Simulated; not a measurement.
Computed with DFT PBE, scalar-relativistic, plane waves, PAW. Settings: cutoff 420 eV, Γ-centred meshes spaced at most about 0.3 Å⁻¹, and about 0.25 Å⁻¹ or finer for metals (2π included), Gaussian smearing. No spin polarisation.

Each guess is relaxed in cell and atoms at zero pressure, on a coarse mesh first where it starts far from rest and then on a converged one. The steps can't lower the symmetry of the start, but it can rise. Energies are static (0 K, no zero-point motion).

This guess for TiB₂ isn't its lowest structure:

```
CELL_PARAMETERS angstrom
4.07840 0.00000 0.00000
-2.03920 3.53200 0.00000
0.00000 0.00000 4.93159
ATOMIC_POSITIONS crystal
Ti 0.33333 0.66667 0.25000
Ti 0.66667 0.33333 0.75000
B 0.00000 0.00000 0.00000
B 0.00000 0.00000 0.50000
B 0.66667 0.33333 0.25000
B 0.33333 0.66667 0.75000
```

Problem. What does it relax into?

Solution. P6_3/mmc at 11.8 Å³/atom → P6_3/mmc (Ni2In type) at 9.4 Å³/atom. Conventional cell: a = 3.885 Å, c = 4.307 Å. Around Ti lie 5 B at 2.15–2.24 Å and 6 B at 2.49 Å; around B on a site of symmetry -3m lie 2 B at 2.15 Å, 6 B at 2.49 Å and 6 Ti at 2.49 Å; around B on a site of symmetry -6m2 lie 5 Ti at 2.15–2.24 Å and 6 B at 2.49 Å.

```
Ti B
1.0
     3.88509    0.00000    0.00000
    -1.94255    3.36459    0.00000
     0.00000    0.00000    4.30659
Ti B
2 4
Direct
  0.33333 0.66667 0.25000
  0.66667 0.33333 0.75000
  0.00000 0.00000 0.00000
  0.00000 0.00000 0.50000
  0.66667 0.33333 0.25000
  0.33333 0.66667 0.75000
```

Problem. Compare it with the lowest TiB₂ structure at this level.

Solution. It lies 1.48 eV/atom above the lowest of the 9 forms computed, a structure that the Crystallography Open Database (COD) lists, of the AlB2 type. Space group P6/mmm (No. 191), hexagonal, a = 3.032 Å, c = 3.224 Å. Ti has 12 B at 2.38 Å; B is surrounded by 3 B at 1.75 Å and 6 Ti at 2.38 Å. That form has 8.6 Å³/atom and no gap on its mesh, nor has the guess's end. Counting B atoms around Ti (those within 1.25 times the shortest such distance or 1.15 times the sum of covalent radii; a plus sign parts nearer from farther groups), the guess's end has Ti 5+6 and the lowest form has Ti 12. The lowest form holds B–B nets (shortest 1.75 Å); in the guess's end the shortest B–B distance is 2.15 Å, near bonding range too.

Some candidate types were left out of the draw beforehand, so a known form may be missing.
